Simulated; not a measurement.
input.yaml

```yaml
crystal:
  lattice:
    - [-4.6310825574, 4.6146761268, 2.5181463808]
    - [4.6146761268, -4.6310825574, 2.5181463808]
    - [4.6673112183, 4.6673112183, -2.5481947884]
  atoms:
    - { symbol: Cs, position: [0.9997381422, 0.0002618578, 0.0] }
    - { symbol: Cs, position: [0.7502618578, 0.2497381422, 0.5] }
hamiltonian:
  xc: lda
  pseudopotentials:
    kind: paw
    paw:
      Cs: "pseudopotentials/Cs.paw"
basis:
  ecutwfc: 420
  fft_grid_basis: typed
kpoints:
  mp_grid: { grid: [8, 8, 6], shift: [0, 0, 0] }
magnetization:
  spin_polarized: false
scf:
  occupations: { method: fermi_dirac, width: 0.1 }
  lower_state_search: "off"
output:
  stress: true
```

Output

```
Warning: the record states the generating functional pbe (its physics header spells it `PBE`), which answers neither for hamiltonian.xc's functional nor for the lda family's — results may be inconsistent (PPs are generated against a specific XC)
Engine: dft, aarch64-unknown-linux-gnu
Pseudopotentials: kind: paw
Pseudopotential: Cs, paw, valence charge 9, recommended cutoff 420 eV (normal) 
Functional definition: SPW92
  exchange = slater_x
  correlation = pw_c
Crystal: 2 atoms, lattice volume = 216.944 Å³
Basis set: ecut = 420 eV, 4267 PW (Γ)
Bands: 13, of which v1, the nominal top of the filled ones, is band 9 counted from 1 (8 counted from 0)
Symmetry: 4 space group operations
Space group: C2/c (ITA 15), of the structure as read, at distance tolerance 6.0e-5 Å
k-points: 114 of 384
Non-local potential: Cs, projectors of the file, l = 0: 3, l = 1: 2, l = 2: 2, l = 3: 2
PAW form: soft (Blöchl's): semilocal exchange-correlation on the pseudo side does not see the compensation charge
PAW frozen core: Cs, regenerated for the run's functional, and the local potential with it (the file was generated under x = pbe(κ = 0.804, μ = 0.2195149727645171), c = pbe(β = 0.06672455060314922))
PAW one-centre angular grid: Cs, 194 points (default); XC on 64 Gauss nodes
Initial density: superposition of atomic densities (neutral atoms: chi_scale 0, normalization atom), corrected by the library's trained network
Initial wavefunctions: pseudopotential atomic-orbital guess
Functional: x = slater, c = lda
SCF iter   1: F=—  HF=-11009.642505 eV  |F-HF|=—  |Δ(HF+E_count)|=         —  Δρ=2.02e-3  dr2=7.09e-3  ethr=1.77e-3  ⟨swp⟩=6.3  Hψ=9747  notcnv=0
SCF iter   2: F=—  HF=-11009.640759 eV  |F-HF|=—  |Δ(HF+E_count)|=   1.75e-3  Δρ=1.13e-3  dr2=2.79e-3  ethr=3.94e-5  ⟨swp⟩=2.6  Hψ=3436  notcnv=0
SCF iter   3: F=—  HF=-11009.640933 eV  |F-HF|=—  |Δ(HF+E_count)|=   1.74e-4  Δρ=2.44e-4  dr2=3.66e-4  ethr=1.55e-5  ⟨swp⟩=2.0  Hψ=2532  notcnv=0
SCF iter   4: F=—  HF=-11009.641043 eV  |F-HF|=—  |Δ(HF+E_count)|=   1.11e-4  Δρ=9.38e-5  dr2=4.73e-5  ethr=2.03e-6  ⟨swp⟩=1.9  Hψ=1611  notcnv=0
SCF iter   5: F=—  HF=-11009.641027 eV  |F-HF|=—  |Δ(HF+E_count)|=   1.68e-5  Δρ=2.96e-5  dr2=3.44e-6  ethr=2.63e-7  ⟨swp⟩=2.6  Hψ=2251  notcnv=0
SCF iter   6: F=-11009.641026 eV  HF=-11009.641026 eV  |F-HF|=8.73e-10  |Δ(HF+E_count)|=   9.84e-7  Δρ=5.01e-6  dr2=9.94e-8  ethr=5.56e-10  ⟨swp⟩=3.2  Hψ=6625  notcnv=0
SCF 1 converged in 6 iterations: F = -11009.641026 eV  dr2 = 9.94e-8
SCF converged after 6 iterations
Free energy (F): -11009.641026 eV
Harris-Foulkes:  -11009.641026 eV  (|F-HF|=8.73e-10)
Internal energy: -11009.561867 eV  (E = F + TS)
E sigma→0 (E₀):  -11009.601446 eV
Entropy (-TS):   -0.079159 eV (-39.580 meV/atom)
Fermi energy:    2.265930 eV
--- Per-component energies (eV) ---
  E_band       = -184.350618
  E_kinetic    = 282.071087
  E_local      = -784.178592  (includes V_loc(G=0)·N_el)
  E_nonlocal   = 65.494430
  E_hartree    = 274.030893
  E_xc         = -342.473140
  E_vxc        = -249.120292  (∫ρ·V_xc dr)
  E_paw        = -9806.011786  (= ΣΔE_a)
  E_vpaw       = -46.671499  (= ΣTr[D̂ρ^β])
  E_aug_tail   = -0.000002  (compensation charges beyond the density's cutoff)
  E_ewald      = -699.035869
  E_core_change = 0.541113  (= ΣΔE_core)
  E_smearing   = -0.079159  (= −TS)
  E_closure    = 0.000000  (closes the sum)
  Σ components = -11009.641026   (vs F -11009.641026, Δ=0.00e0)
--- Stress (GPa, compression-positive) ---
       -0.128578       0.007283      -0.000670
        0.007283      -0.128578      -0.000670
       -0.000670      -0.000670      -0.149570
  P = ⅓ Tr σ = -0.1356 GPa (-1.356 kbar)
```

Command:

```sh
dft run input.yaml --threads 2 --pin off --max-ram 5120MiB --backend cpu --events-out ev --progress --plain --runs-dir out
```

On 2 threads of Arm Neoverse V2 (shared host) this took about 6.8 s of wall time and 13 s of CPU time.
